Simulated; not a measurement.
**Li₃Sb: relaxation of cell and atoms**

Level of theory: DFT, PBE, PAW with the program's default frozen-core files, scalar-relativistic.

Command: `dft run input.yaml --threads 1 --pin off --max-ram 3072MiB --backend cpu --events-out ev --progress --plain --runs-dir out` The run took 16 s on 1 thread of Arm Neoverse V1 (shared host).

```yaml
crystal:
  lattice:
    - [0.0, 3.1659476187, 3.1659476187]
    - [3.1659476187, 0.0, 3.1659476187]
    - [3.1659476187, 3.1659476187, 0.0]
  atoms:
    - { symbol: Sb, position: [0.0, 0.0, 0.0] }
    - { symbol: Li, position: [0.5, 0.5, 0.5] }
    - { symbol: Li, position: [0.25, 0.25, 0.25] }
    - { symbol: Li, position: [0.75, 0.75, 0.75] }
kpoints:
  mp_grid: { grid: [11, 11, 11] }
scf:
  occupations: { method: fermi_dirac, width: 0.05 }
hamiltonian:
  xc: pbe
  pseudopotentials: { kind: paw }
output:
  forces: true
  stress: true
relax:
  f_tol: 0.005
  max_steps: 80
  cell: {}
```

Spin–orbit coupling is left out, though it moves levels of the heavy atoms by tenths of an eV or more.

The cell is built from the D03 type as a first guess.

The cutoff is 420 eV; energies and pressures of the walk include the program's estimate of the Pulay term.

Each frame lists the cell vectors (Å), then Cartesian positions (Å); symmetry keeps all forces zero. Free energies count from the first step, -7101.0448 eV.

The walk took 5 evaluations in all; steps that aren't listed are left out.

Step 1: E = 0.0 meV, P = 4.01 GPa

```
cell 0.0000 3.1659 3.1659 3.1659 0.0000 3.1659 3.1659 3.1659 0.0000
Sb    0.0000    0.0000    0.0000
Li    3.1659    3.1659    3.1659
Li    1.5830    1.5830    1.5830
Li    4.7489    4.7489    4.7489
```

Step 2:

```
cell 0.0000 3.3110 3.3110 3.3110 0.0000 3.3110 3.3110 3.3110 0.0000
Sb    0.0000    0.0000    0.0000
Li    3.3110    3.3110    3.3110
Li    1.6555    1.6555    1.6555
Li    4.9664    4.9664    4.9664
```

Step 3: E = -77.5 meV, P = -0.14 GPa

```
cell 0.0000 3.2799 3.2799 3.2799 0.0000 3.2799 3.2799 3.2799 0.0000
Sb    0.0000    0.0000    0.0000
Li    3.2799    3.2799    3.2799
Li    1.6400    1.6400    1.6400
Li    4.9199    4.9199    4.9199
```

Problem. Give the energy, pressure of step 2.

Solution. E = -70.0 meV, P = -1.00 GPa
```
Sb    0.0000    0.0000    0.0000
Li    3.3110    3.3110    3.3110
Li    1.6555    1.6555    1.6555
Li    4.9664    4.9664    4.9664
```

Problem. How does the relaxation end?

Solution. It converges, with a = 6.550 Å, b = 6.550 Å, c = 6.550 Å, α = 90.00°, β = 90.00°, γ = 90.00° (conventional cell, space group Fm-3m). The last solve (on a basis chosen afresh for the final cell, so its energy is not quite comparable) gives E = -78.2 meV, P = 0.00 GPa:
```
cell 0.0000 3.2749 3.2749 3.2749 0.0000 3.2749 3.2749 3.2749 0.0000
Sb    0.0000    0.0000    0.0000
Li    3.2749    3.2749    3.2749
Li    1.6375    1.6375    1.6375
Li    4.9124    4.9124    4.9124
```
